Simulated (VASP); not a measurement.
# MgO in VASP: relaxation of the atoms with PBE

Aim: the relaxation of the atoms of MgO with PBE.

All numbers are computed with VASP 6.6.1; they aren't measurements. Logs are shortened: lines on timing, memory, paths and dates and some standing lists are left out, and cuts for length are marked.

**1. The slab as given**

The cell holds a slab with vacuum, 10 atoms: a = 3.008 Å, b = 3.008 Å, c = 23.507 Å, α = 90.00°, β = 90.00°, γ = 90.00°.

The cell was built by a generator and needn't be a form met in nature.

**2. Relaxation of the atoms, PBE**

INCAR reads:

```
PREC     = Accurate       # precision mode
ENCUT    = 520            # plane-wave cutoff, eV
EDIFF    = 1E-7           # SCF threshold, eV
ISMEAR   = 1              # smearing method
SIGMA    = 0.2            # smearing width, eV
LREAL    = False          # projectors in reciprocal space
LASPH    = True           # aspherical terms in the spheres
NELM     = 60             # most SCF steps
ALGO     = Normal         # electronic algorithm
ISIF     = 2              # what is computed and relaxed
LWAVE    = False          # write WAVECAR
LCHARG   = False          # write CHGCAR
GGA      = PE             # functional
IBRION   = 2              # ionic algorithm
NSW      = 60             # ionic steps
EDIFFG   = -0.01          # ionic threshold
KPAR     = 4
```

KPOINTS reads:

```
regular mesh
0
Gamma
  14 14 1
```

POSCAR reads:

```
MgO
1.0
    3.0078079454      0.0000000000      0.0000000000
    0.0000000000      3.0078079454      0.0000000000
    0.0000000000      0.0000000000     23.5070000000
Mg O
5 5
Direct
    0.0000000000      0.0000000000      0.3190538988
    0.5000000000      0.5000000000      0.4095308374
    0.0000000000      0.0000000000      0.5000077760
    0.5000000000      0.5000000000      0.5904847145
    0.0000000000      0.0000000000      0.6809616531
    0.5000000000      0.5000000000      0.3190538988
    1.0000000000      1.0000000000      0.4095308374
    0.5000000000      0.5000000000      0.5000077760
    1.0000000000      1.0000000000      0.5904847145
    0.5000000000      0.5000000000      0.6809616531
```

Potentials or basis: VASP PAW PBE potentials, release 64 (Mg, O).

On the command line:

```console
cat potpaw_PBE.64/Mg/POTCAR potpaw_PBE.64/O/POTCAR > POTCAR
mpirun -np 4 vasp_std > vasp.out
```

OUTCAR:

```text
PREC = Accurate
   ENCUT = 520
   EDIFF = 1E-7
   ISMEAR = 1
   LREAL = False
   LASPH = True
   NELM = 60
   ISIF = 2
   GGA = PE
   IBRION = 2
   NSW = 60
   EDIFFG = -0.01

 ion  position               nearest neighbor table
   1  0.000  0.000  0.319-   6 2.13   6 2.13   6 2.13   6 2.13   7 2.13   2 3.01   2 3.01   2 3.01
                             2 3.01
   2  0.500  0.500  0.410-   7 2.13   7 2.13   7 2.13   7 2.13   8 2.13   6 2.13   3 3.01   3 3.01
                             1 3.01   3 3.01   1 3.01   1 3.01   3 3.01   1 3.01
   3  0.000  0.000  0.500-   9 2.13   8 2.13   8 2.13   8 2.13   8 2.13   7 2.13   4 3.01   4 3.01
                             4 3.01   4 3.01   2 3.01   2 3.01   2 3.01   2 3.01
   4  0.500  0.500  0.590-   8 2.13   9 2.13   9 2.13   9 2.13   9 2.13  10 2.13   3 3.01   3 3.01
                             3 3.01   3 3.01   5 3.01   5 3.01   5 3.01   5 3.01
   5  0.000  0.000  0.681-  10 2.13  10 2.13  10 2.13  10 2.13   9 2.13   4 3.01   4 3.01   4 3.01
                             4 3.01
   6  0.500  0.500  0.319-   1 2.13   1 2.13   1 2.13   1 2.13   2 2.13
   7  0.000  0.000  0.410-   2 2.13   2 2.13   2 2.13   2 2.13   3 2.13   1 2.13
   8  0.500  0.500  0.500-   4 2.13   3 2.13   3 2.13   3 2.13   3 2.13   2 2.13
   9  0.000  0.000  0.590-   3 2.13   4 2.13   4 2.13   4 2.13   4 2.13   5 2.13
  10  0.500  0.500  0.681-   5 2.13   5 2.13   5 2.13   5 2.13   4 2.13

  LATTYP: Found a simple tetragonal cell.
 ALAT       =     3.0078079454
 C/A-ratio  =     7.8153261201

  Lattice vectors:

 A1 = (   3.0078079454,   0.0000000000,   0.0000000000)
 A2 = (   0.0000000000,   3.0078079454,   0.0000000000)
 A3 = (   0.0000000000,   0.0000000000,  23.5070000000)

Analysis of symmetry for initial positions (statically):
=====================================================================
 Subroutine PRICEL returns:
 Original cell was already a primitive cell.

 Routine SETGRP: Setting up the symmetry group for a
 simple tetragonal supercell.

 Subroutine GETGRP returns: Found 16 space group operations
 (whereof  8 operations were pure point group operations)
 out of a pool of 16 trial point group operations.

The static configuration has the point symmetry C_4v.
 The point group associated with its full space group is D_4h.

Analysis of symmetry for dynamics (positions and initial velocities):
=====================================================================
 Subroutine PRICEL returns:
 Original cell was already a primitive cell.

 Routine SETGRP: Setting up the symmetry group for a
 simple tetragonal supercell.

 Subroutine GETGRP returns: Found 16 space group operations
 (whereof  8 operations were pure point group operations)
 out of a pool of 16 trial point group operations.

The dynamic configuration has the point symmetry C_4v.
 The point group associated with its full space group is D_4h.

 Subroutine INISYM returns: Found 16 space group operations
 (whereof  8 operations are pure point group operations),
 and found     1 'primitive' translations

----------------------------------------------------------------------------------------

                                     Primitive cell

  volume of cell :     212.6657

  direct lattice vectors                    reciprocal lattice vectors
     3.007807945  0.000000000  0.000000000     0.332468036  0.000000000  0.000000000
     0.000000000  3.007807945  0.000000000     0.000000000  0.332468036  0.000000000
     0.000000000  0.000000000 23.507000000     0.000000000  0.000000000  0.042540520

  length of vectors
     3.007807945  3.007807945 23.507000000     0.332468036  0.332468036  0.042540520

  position of ions in fractional coordinates (direct lattice)
     0.000000000  0.000000000  0.319053899
     0.500000000  0.500000000  0.409530837
     0.000000000  0.000000000  0.500007776
     0.500000000  0.500000000  0.590484715
     0.000000000  0.000000000  0.680961653
     0.500000000  0.500000000  0.319053899
     0.000000000  0.000000000  0.409530837
     0.500000000  0.500000000  0.500007776
     0.000000000  0.000000000  0.590484715
     0.500000000  0.500000000  0.680961653

[... 26 lines left out ...]
     0.000000000  0.000000000  0.042540520     0.000000000  0.000000000  1.000000000

  Length of vectors
     0.023747717  0.023747717  0.042540520

  Shift w.r.t. Gamma in fractional coordinates (k-lattice)
     0.000000000  0.000000000  0.000000000

 Subroutine IBZKPT returns following result:
 ===========================================

 Found     36 irreducible k-points:

 Following reciprocal coordinates:
            Coordinates               Weight
  0.000000  0.000000  0.000000      1.000000
  0.071429  0.000000  0.000000      4.000000
  0.142857  0.000000  0.000000      4.000000
  0.214286  0.000000  0.000000      4.000000
  0.285714  0.000000  0.000000      4.000000
  0.357143  0.000000  0.000000      4.000000
[... 16 lines left out ...]
  0.285714  0.214286  0.000000      8.000000
  0.357143  0.214286  0.000000      8.000000
 [... further k-points ...]
   k-points           NKPTS =     36   k-points in BZ     NKDIM =     36   number of bands    NBANDS=     26
   number of dos      NEDOS =    301   number of ions     NIONS =     10
   total plane-waves  NPLWV = 103680
   dimension x,y,z NGX =    24 NGY =   24 NGZ =  180
   dimension x,y,z NGXF=    48 NGYF=   48 NGZF=  360
   ions per type =               5   5
   NGX,Y,Z   is equivalent  to a cutoff of  13.27, 13.27, 12.73 a.u.
   NGXF,Y,Z  is equivalent  to a cutoff of  26.53, 26.53, 25.46 a.u.
 SYSTEM =  unknown system
   PREC   = accura    normal or accurate (medium, high low for compatibility)
   ISTART =      0    job   : 0-new  1-cont  2-samecut
   ICHARG =      2    charge: 1-file 2-atom 10-const
   ISPIN  =      1    spin polarized calculation?
   LNONCOLLINEAR =      F non collinear calculations
   LSORBIT =      F    spin-orbit coupling
   LASPH  =      T    aspherical Exc in radial PAW
   ENCUT  =  520.0 eV  38.22 Ry    6.18 a.u.   5.59  5.59 43.71*2*pi/ulx,y,z
   NELM   =     60;   NELMIN=  2; NELMDL= -5     # of ELM steps
   EDIFF  = 0.1E-06   stopping-criterion for ELM
   LREAL  =      F    real-space projection
   EDIFFG = -.1E-01   stopping-criterion for IOM
   NSW    =     60    number of steps for IOM
   IBRION =      2    ionic relax: 0-MD 1-quasi-New 2-CG
   NFREE  =      1    steps in history (QN), initial steepest desc. (CG)
   ISIF   =      2    stress and relaxation
   ISYM   =      2    0-nonsym 1-usesym 2-fastsym
   POTIM  = 0.5000    time-step for ionic-motion
   TEBEG  =    0.0;   TEEND  =   0.0 temperature during run
   PSTRESS=    0.0 pullay stress
   NELECT =      40.0000    total number of electrons
   NUPDOWN=      -1.0000    fix difference up-down
   EMIN   =  10.00;   EMAX   =-10.00  energy-range for DOS
   EFERMI =   0.00;   METHOD = LEGACY
   ISMEAR =     1;   SIGMA  =   0.20  broadening in eV -4-tet -1-fermi 0-gaus
   EFERMI_NEDOS =   21; number of points for ismear=-14 and -15
   IALGO  =     38    algorithm
   IMIX   =      4    mixing-type and parameters
     AMIX     =   0.40;   BMIX     =  1.00
     AMIX_MAG =   1.60;   BMIX_MAG =  1.00
  volume/ion in A,a.u.               =      21.27       143.51
  Fermi-wavevector in a.u.,A,eV,Ry     =   0.937985  1.772534 11.970610  0.879815
  Thomas-Fermi vector in A             =   2.065151
   LORBIT       =      0    0 simple, 1 ext, 2 COOP (PROOUT), +10 PAW based schemes
   GGA     = PE    functional components
   LHFCALC =     F    Hartree Fock is set to
   AEXX    =    0.0000 exact exchange contribution
   IVDW    =     0    specifies the selected vdW correction
   LEPSILON=     F    determine dielectric tensor
   LRPA    =     F    only Hartree local field effects (RPA)
 conjugate gradient relaxation of ions
 non-spin polarized calculation
 Methfessel and Paxton  Order N= 1 SIGMA  =   0.20
  energy-cutoff  :      520.00
  volume of cell :      212.67
 maximum number of plane-waves:      5763
 NGX is ok and might be reduce to    24
   NGX = 11   NGY = 11   NGZ = 87

--------------------------------------- Ionic step        1  -------------------------------------------

 number of electron      40.0000001 magnetization

 Free energy of the ion-electron system (eV)
  ---------------------------------------------------
  ext. energy  EPLUGINS =         0.00000000
  ---------------------------------------------------
  free energy    TOTEN  =       -58.50969253 eV

  energy without entropy =      -58.52542024  energy(sigma->0) =      -58.51493510

------------------------ aborting loop because EDIFF is reached ----------------------------------------

  FORCE on cell =-STRESS in cart. coord.  units (eV):
  Direction    XX          YY          ZZ          XY          YZ          ZX
  --------------------------------------------------------------------------------------
  -------------------------------------------------------------------------------------
  Total       -4.2240156     -4.2240156     -0.3484298      0.0000000      0.0000000      0.0000000
  in kB      -31.8228219    -31.8228219     -2.6249947      0.0000000      0.0000000      0.0000000
  external PRESSURE =     -22.0902129 kB  Pullay stress =       0.0000000 kB
[... 113 lines left out ...]
  FREE ENERGIE OF THE ION-ELECTRON SYSTEM (eV)
  ---------------------------------------------------
  free  energy   TOTEN  =       -58.5304651063 eV

  energy  without entropy=      -58.5508371754  energy(sigma->0) =      -58.53725580

[... ionic steps 4 to 9 ...]

--------------------------------------- Ionic step       10  -------------------------------------------

 number of electron      40.0000002 magnetization

------------------------ aborting loop because EDIFF is reached ----------------------------------------
[... 83 lines left out ...]
--------------------------------------- Ionic step       12  -------------------------------------------

 number of electron      40.0000002 magnetization

 Free energy of the ion-electron system (eV)
  ---------------------------------------------------
  ext. energy  EPLUGINS =         0.00000000
  ---------------------------------------------------
  free energy    TOTEN  =       -58.53119784 eV

  energy without entropy =      -58.55120205  energy(sigma->0) =      -58.53786591

 E-fermi :  -1.4965     XC(G=0):  -5.5736

 val. band max:       -1.5241874336   @ k =   0.0000   0.0000   0.0000
 cond. band min:       2.0477117295   @ k =   0.0000   0.0000   0.0000
 fundamental gap:      3.5718991631
 Fermi energy:        -1.4965373481

 k-point     1 :       0.0000    0.0000    0.0000
  band No.  band energies     occupation
      1     -18.5243      2.00000
      2     -18.1582      2.00000
      3     -17.6369      2.00000
      4     -17.2327      2.00000
      5     -17.1297      2.00000
      6      -5.2614      2.00000
[... 685 lines left out ...]
     25       7.3021      0.00000
     26       7.5114      0.00000

 [... further k-points ...]
[... 5 lines left out ...]
  --------------------------------------------------------------------------------------
  -------------------------------------------------------------------------------------
  Total       -4.1035852     -4.1035852     -0.1315563      0.0000000      0.0000000      0.0000000
  in kB      -30.9155248    -30.9155248     -0.9911166      0.0000000      0.0000000      0.0000000
  external PRESSURE =     -20.9407221 kB  Pullay stress =       0.0000000 kB
[... 25 lines left out ...]
  FREE ENERGIE OF THE ION-ELECTRON SYSTEM (eV)
  ---------------------------------------------------
  free  energy   TOTEN  =       -58.5311978352 eV

  energy  without entropy=      -58.5512020450  energy(sigma->0) =      -58.53786591

 reached required accuracy - stopping structural energy minimisation
```

Run time: 3.8 min. Hardware: 4 MPI ranks of Intel Xeon 6975P-C (Granite Rapids), shared host; peak memory 0.43 GiB.

What came out:

```yaml
Free_energy: -58.5312 eV
Energy_gained_by_relaxing: 2.2 meV/atom
Ionic_steps: 12
Largest_force_after_relaxing: 0.008 eV/Å
Band_gap_on_the_k_mesh: 3.57 eV, direct
```

Forces on the atoms (eV/Å):
```
Mg   0.000  0.000 -0.005
Mg   0.000  0.000  0.004
Mg   0.000  0.000  0.000
Mg   0.000  0.000 -0.004
Mg   0.000  0.000  0.005
O    0.000  0.000  0.002
O    0.000  0.000  0.008
O    0.000  0.000  0.000
O    0.000  0.000 -0.008
O    0.000  0.000 -0.002
```

Step by step:
```csv
step,energy change (eV),largest force (eV/Å),pressure (GPa)
1,0.0000,0.4483,-2.21
2,-0.0205,0.0789,-2.18
3,-0.0208,0.0810,-2.18
4,-0.0213,0.0165,-2.17
5,-0.0214,0.0165,-2.17
6,-0.0214,0.0110,-2.16
7,-0.0214,0.0148,-2.14
8,-0.0214,0.0112,-2.14
9,-0.0215,0.0133,-2.12
10,-0.0214,0.0251,-2.07
11,-0.0215,0.0171,-2.10
12,-0.0215,0.0075,-2.09
```

Final structure:
```xyz
10
Lattice="3.0078 0.0000 0.0000 0.0000 3.0078 0.0000 0.0000 0.0000 23.5070" Properties=species:S:1:pos:R:3 pbc="T T T"
Mg    3.0078    0.0000    7.5314
Mg    1.5039    1.5039    9.6241
Mg    3.0078    3.0078   11.7537
Mg    1.5039    1.5039   13.8833
Mg    3.0078    3.0078   15.9759
O     1.5039    1.5039    7.4829
O     3.0078    3.0078    9.6352
O     1.5039    1.5039   11.7537
O     0.0000    3.0078   13.8722
O     1.5039    1.5039   16.0245
```

As with any semilocal functional, this PBE gap is likely too small.
